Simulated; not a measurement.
Computed with DFT PBE, scalar-relativistic, plane waves, PAW. All cells share a 420 eV cutoff and Γ-centred k meshes spaced at most about 0.3 Å⁻¹ (about 0.25 or finer for metals, 2π included). No spin polarisation.

These are static total energies at zero pressure.

**Question.** Order these relaxed structures of Si3As by energy, lowest first, with the energy over the lowest of them.
A.

```xyz
4
Lattice="3.5083 0.0000 0.0000 -1.7541 3.0382 0.0000 0.0000 0.0000 6.4641" Properties=species:S:1:pos:R:3 pbc="T T T"
Si    0.0000    0.0000    3.2321
Si    1.7541    1.0127    4.7308
Si    1.7541    1.0127    1.7333
As    0.0000    0.0000    0.0000
```

B.

```xyz
4
Lattice="4.0189 0.0000 0.0000 0.0000 4.0189 0.0000 0.0000 0.0000 4.0189" Properties=species:S:1:pos:R:3 pbc="T T T"
Si    2.0094    0.0000    0.0000
Si    0.0000    2.0094    0.0000
Si    0.0000    0.0000    2.0094
As    2.0094    2.0094    2.0094
```

**Answer.** A (0 meV/atom), B (228 meV/atom). Forms: A P-6m2; B Cu3Au (L1_2) type, Pm-3m. Counting Si atoms around As (those within 1.25 times the shortest such distance or 1.15 times the sum of covalent radii; a plus sign parts nearer from farther groups; the shortest distance is added where it is long for a bond): A has As 6+2; B has As 12 from 2.8 Å. A holds Si–Si nets (shortest 2.52 Å); in B the shortest Si–Si distance is 2.84 Å, near bonding range too. Both come from invented guesses. The lowest form computed isn't among them: it has space group Im-3m (No. 229), 17.1 Å³/atom and lies 97 meV/atom below the best shown. Even the lowest of the cells shown lies +0.37 eV/atom against the elements.

In P-6m2, Pm-3m an odd number of electrons in the primitive cell allows no gap without spin; a larger cell or a magnetic state could open one. Cells relaxed within their symmetry can be saddle points. Some structure types and database cells were kept out of the candidates from the start, so a known form may be missing.
